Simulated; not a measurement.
**Se (fcc type): a single-point run**

Wanted: a converged single-point run for Se (fcc type), and a check of what comes out.

Method: DFT, PBE, norm-conserving pseudopotentials, the program's default files, scalar-relativistic.

1 further run of the same task is left out (it didn't finish).

## Step 1: The structure to begin with

It takes space group Fm-3m (No. 225, cubic). The conventional cell has a = 4.335 Å, b = 4.335 Å, c = 4.335 Å, α = 90.00°, β = 90.00°, γ = 90.00°. Se (site symmetry m-3m) is surrounded by 12 Se at 3.07 Å.

Structure file:

```
Se
1.0
     0.00000    2.16765    2.16765
     2.16765    0.00000    2.16765
     2.16765    2.16765    0.00000
Se
1
Cartesian
  0.0000 0.0000 0.0000
```

## Step 2: The run

input.yaml reads:

```yaml
crystal:
  lattice:
    - [0.0, 2.1676466955, 2.1676466955]
    - [2.1676466955, 0.0, 2.1676466955]
    - [2.1676466955, 2.1676466955, 0.0]
  atoms:
    - { symbol: Se, position: [0.0, 0.0, 0.0] }
kpoints:
  mp_grid: { grid: [0, 15, 15] }
scf:
  occupations: { method: fermi_dirac, width: 0.05 }
  max_iter: 60
hamiltonian:
  xc: pbe
  pseudopotentials: { kind: nc }
output:
  forces: true
  stress: true
  eigenvalues: true
```

Command:

```sh
$ dft run input.yaml --threads 1 --pin off --max-ram 2048MiB --backend cpu --events-out ev --progress --plain --runs-dir out
```

The log of the run:

```text
Error: invalid value for `kpoints.mp_grid.grid`: each dimension must be in 1..=255
```

Run time: 0.03 s. Hardware: 1 thread of Arm Neoverse V1, shared host; peak memory 0.047 GiB.

## Step 3: Diagnosis

The run ended at the input check. The line that matters: «invalid value for `kpoints.mp_grid.grid`: each dimension must be in 1..=255»

Look at the input: kpoints.mp_grid.grid is [0, 15, 15]. The mesh can't be built from what was typed.

The cure: set kpoints.mp_grid.grid to [15, 15, 15].

## Step 4: Again, with the input mended

Other changes include scf.max_iter.

Edit input.yaml of step 2 so:

```diff
@@ -8,6 +8,5 @@
 kpoints:
-  mp_grid: { grid: [0, 15, 15] }
+  mp_grid: { grid: [15, 15, 15] }
 scf:
   occupations: { method: fermi_dirac, width: 0.05 }
-  max_iter: 60
 hamiltonian:
```

Command:

```sh
$ dft run input.yaml --threads 1 --pin off --max-ram 2048MiB --backend cpu --events-out ev --progress --plain --runs-dir out
```

The main lines of its log:

```text
[...]
Basis set: ecut = 1170.089609 eV, 1837 PW (Γ), exchange–correlation on 72×72×72 points (8 copies of the dense FFT grid, shifted against one another)
[...]
k-points: 120 of 3375
[...]
SCF iter   1: F=—  HF=-3298.283122 eV  |F-HF|=—  |Δ(HF+E_count)|=         —  Δρ=8.86e-3  dr2=1.67e-2  ethr=3.10e-3  ⟨swp⟩=5.6  Hψ=9501  notcnv=0
preconditioner: auto → none  [metal: Δε(μ)=0.035 eV  Ē_g=14.944 eV  σ=0.050 eV  W_gap=0.17  n_scr=8 (ndim 8)  ℏωp=20.2 eV  f_vac=0.000  D(μ)=0.90/eV (n_scr^D=8)  sad-step TF]
SCF iter   2: F=—  HF=-3298.282385 eV  |F-HF|=—  |Δ(HF+E_count)|=   7.37e-4  Δρ=5.89e-3  dr2=7.44e-3  ethr=1.04e-4  ⟨swp⟩=2.5  Hψ=2965  notcnv=0
[...]
SCF iter   4: F=—  HF=-3298.280864 eV  |F-HF|=—  |Δ(HF+E_count)|=   1.32e-5  Δρ=7.07e-5  dr2=4.12e-7  ethr=3.73e-8  ⟨swp⟩=2.0  Hψ=2379  notcnv=0  defer=6
SCF iter   5: F=-3298.280864 eV  HF=-3298.280864 eV  |F-HF|=4.79e-8  |Δ(HF+E_count)|=   2.55e-7  Δρ=2.75e-5  dr2=5.45e-8  ethr=6.25e-10  ⟨swp⟩=7.3  Hψ=7455  notcnv=0
[...]
SCF converged after 5 iterations
Free energy (F): -3298.280864 eV
[...]
E sigma→0 (E₀):  -3298.277193 eV
[...]
Fermi energy:    11.744954 eV
[...]
  P = ⅓ Tr σ = -0.1282 GPa (-1.282 kbar)
[...]
```

Wall time 5.6 s (1 thread of Arm Neoverse V1, shared host); peak memory 0.32 GiB.

## Step 5: What came out

| quantity | value |
| --- | --- |
| first try | refused |
| cause | ill-defined k-mesh |
| second try | converged, 5 SCF cycles |
| energy (zero set by the potentials) | -3298.2809 eV |
| pressure | -0.13 GPa |
| gap on the mesh | none (metal on this mesh) |
| largest force | 0.000 eV/Å |

**Reading.** With the input mended the run converges in 5 SCF cycles.
